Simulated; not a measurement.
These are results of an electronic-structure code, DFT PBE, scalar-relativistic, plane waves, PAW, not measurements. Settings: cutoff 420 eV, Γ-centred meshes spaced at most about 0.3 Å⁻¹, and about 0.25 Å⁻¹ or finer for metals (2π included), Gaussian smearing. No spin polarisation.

Temperature and zero-point effects are left out.

Problem. Which of these relaxed structures of GaAg3S2 is the lowest in energy?
A. Space group P6/mmm (No. 191), hexagonal, a = 6.202 Å, c = 3.847 Å. Ga has 6 S at 3.58 Å, 12 Ag at 3.65 Å and 2 Ga at 3.85 Å; around Ag lie 4 S at 2.63 Å, 4 Ag at 3.10 Å and 4 Ga at 3.65 Å; S has 6 Ag at 2.63 Å, 3 Ga at 3.58 Å and 3 S at 3.58 Å.
B. Space group P6/mmm (No. 191), hexagonal, a = 5.530 Å, c = 7.379 Å. Ga is surrounded by 2 S at 2.11 Å; Ag has 4 Ag at 2.77 Å and 4 S at 3.18 Å; around S lie 1 Ga at 2.11 Å, 1 S at 3.15 Å and 6 Ag at 3.18 Å.

Solution. A. The other, B, lies 213 meV/atom higher. Counting S atoms around Ag and Ga (those within 1.25 times the shortest such distance or 1.15 times the sum of covalent radii; the shortest distance is added where it is long for a bond): A has Ga 6 from 3.6 Å, Ag 4; B has Ga 2, Ag 4 from 3.2 Å. Both come from invented guesses. Even the lowest of the cells shown lies +0.11 eV/atom against the elements.

Cells relaxed within their symmetry can be saddle points. Some structure types and database cells were kept out of the candidates from the start, so a known form may be missing.
